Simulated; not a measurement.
A relaxation computed with an electronic-structure code, from input to last step.

```yaml
crystal:
  lattice:
    - [5.2748296666, 0.0, 0.0]
    - [0.0, 5.2748296666, 0.0]
    - [0.0, 0.0, 5.2748296666]
  atoms:
    - { symbol: Mo, position: [0.0, 0.0, 0.0], spin: 4.53 }
    - { symbol: Br, position: [0.0, 0.5, 0.5], spin: -0.51 }
    - { symbol: Br, position: [0.5, 0.0, 0.5], spin: -0.51 }
    - { symbol: Br, position: [0.5, 0.5, 0.0], spin: -0.51 }
basis:
  ecutwfc: 420
kpoints:
  mp_grid: { grid: [4, 4, 4] }
hamiltonian:
  xc: pbe
scf:
  occupations: { method: gaussian, width: 0.1 }
  lower_state_search: "off"
output:
  forces: true
  stress: true
  eigenvalues: true
  populations: true
magnetization:
  spin_polarized: true
relax:
  adjacent_minimum: "off"
  f_tol: 0.04
  max_steps: 70
  cell: { stress_tol: 0.4 }
```

```bash
dft run input.yaml --threads 1 --pin off --max-ram 2560MiB --backend cpu --events-out ev --progress --plain --runs-dir out
```

All numbers below come from an electronic-structure code, DFT PBE, scalar-relativistic, plane waves, PAW.

Of 6 frames 6 are shown, positions in Å and forces in eV/Å; the SCF threshold varies from step to step. Steps run on the plane waves of an earlier cell, with a Pulay correction in the pressure. The basis is chosen afresh for the last frame, the zero of the energies, and at times for earlier ones too; energy and pressure step there, also at an unchanged geometry.

```xyz
4
Lattice="5.2748 0.0000 0.0000 0.0000 5.2748 0.0000 0.0000 0.0000 5.2748" Properties=species:S:1:pos:R:3:forces:R:3 pbc="T T T" step=1 free_energy_over_end_meV_per_atom=310.19 pressure_GPa=-5.29
Mo    0.0000    0.0000    0.0000    0.0000    0.0000    0.0000
Br    0.0000    2.6374    2.6374    0.0000    0.0000    0.0000
Br    2.6374    0.0000    2.6374    0.0000    0.0000    0.0000
Br    2.6374    2.6374    0.0000    0.0000    0.0000    0.0000
4
Lattice="5.0177 0.0000 0.0000 0.0000 5.0177 0.0000 0.0000 0.0000 5.0177" Properties=species:S:1:pos:R:3:forces:R:3 pbc="T T T" step=2 free_energy_over_end_meV_per_atom=142.30 pressure_GPa=-5.00
Mo    0.0000    0.0000    0.0000    0.0000    0.0000    0.0000
Br    0.0000    2.5088    2.5088    0.0000    0.0000    0.0000
Br    2.5088    0.0000    2.5088    0.0000    0.0000    0.0000
Br    2.5088    2.5088    0.0000    0.0000    0.0000    0.0000
4
Lattice="4.7605 0.0000 0.0000 0.0000 4.7605 0.0000 0.0000 0.0000 4.7605" Properties=species:S:1:pos:R:3:forces:R:3 pbc="T T T" step=3 free_energy_over_end_meV_per_atom=22.43 pressure_GPa=-2.84
Mo    0.0000    0.0000    0.0000    0.0000    0.0000    0.0000
Br    0.0000    2.3803    2.3803    0.0000    0.0000    0.0000
Br    2.3803    0.0000    2.3803    0.0000    0.0000    0.0000
Br    2.3803    2.3803    0.0000    0.0000    0.0000    0.0000
4
Lattice="4.5034 0.0000 0.0000 0.0000 4.5034 0.0000 0.0000 0.0000 4.5034" Properties=species:S:1:pos:R:3:forces:R:3 pbc="T T T" step=4 free_energy_over_end_meV_per_atom=17.59 pressure_GPa=3.63
Mo    0.0000    0.0000    0.0000    0.0000    0.0000    0.0000
Br    0.0000    2.2517    2.2517    0.0000    0.0000    0.0000
Br    2.2517    0.0000    2.2517    0.0000    0.0000    0.0000
Br    2.2517    2.2517    0.0000    0.0000    0.0000    0.0000
4
Lattice="4.6183 0.0000 0.0000 0.0000 4.6183 0.0000 0.0000 0.0000 4.6183" Properties=species:S:1:pos:R:3:forces:R:3 pbc="T T T" step=5 free_energy_over_end_meV_per_atom=-0.98 pressure_GPa=-0.02
Mo    0.0000    0.0000    0.0000    0.0000    0.0000    0.0000
Br    0.0000    2.3092    2.3092    0.0000    0.0000    0.0000
Br    2.3092    0.0000    2.3092    0.0000    0.0000    0.0000
Br    2.3092    2.3092    0.0000    0.0000    0.0000    0.0000
4
Lattice="4.6183 0.0000 0.0000 0.0000 4.6183 0.0000 0.0000 0.0000 4.6183" Properties=species:S:1:pos:R:3:forces:R:3 pbc="T T T" step=6 free_energy_over_end_meV_per_atom=0.00 pressure_GPa=-0.03
Mo    0.0000    0.0000    0.0000    0.0000    0.0000    0.0000
Br    0.0000    2.3092    2.3092    0.0000    0.0000    0.0000
Br    2.3092    0.0000    2.3092    0.0000    0.0000    0.0000
Br    2.3092    2.3092    0.0000    0.0000    0.0000    0.0000
```

The start puts this composition into another compound's structure type, which needn't suit it. The cell shrinks from 36.7 to 24.6 Å³ an atom, so the end can be far from any stable crystal. At the end the space group is Pm-3m (tolerance 0.05 Å).

It took 15 s on 1 thread of Intel(R) Xeon(R) 6975P-C (Granite Rapids), on a shared host, peak memory 0.46 GiB.

The k mesh is coarse.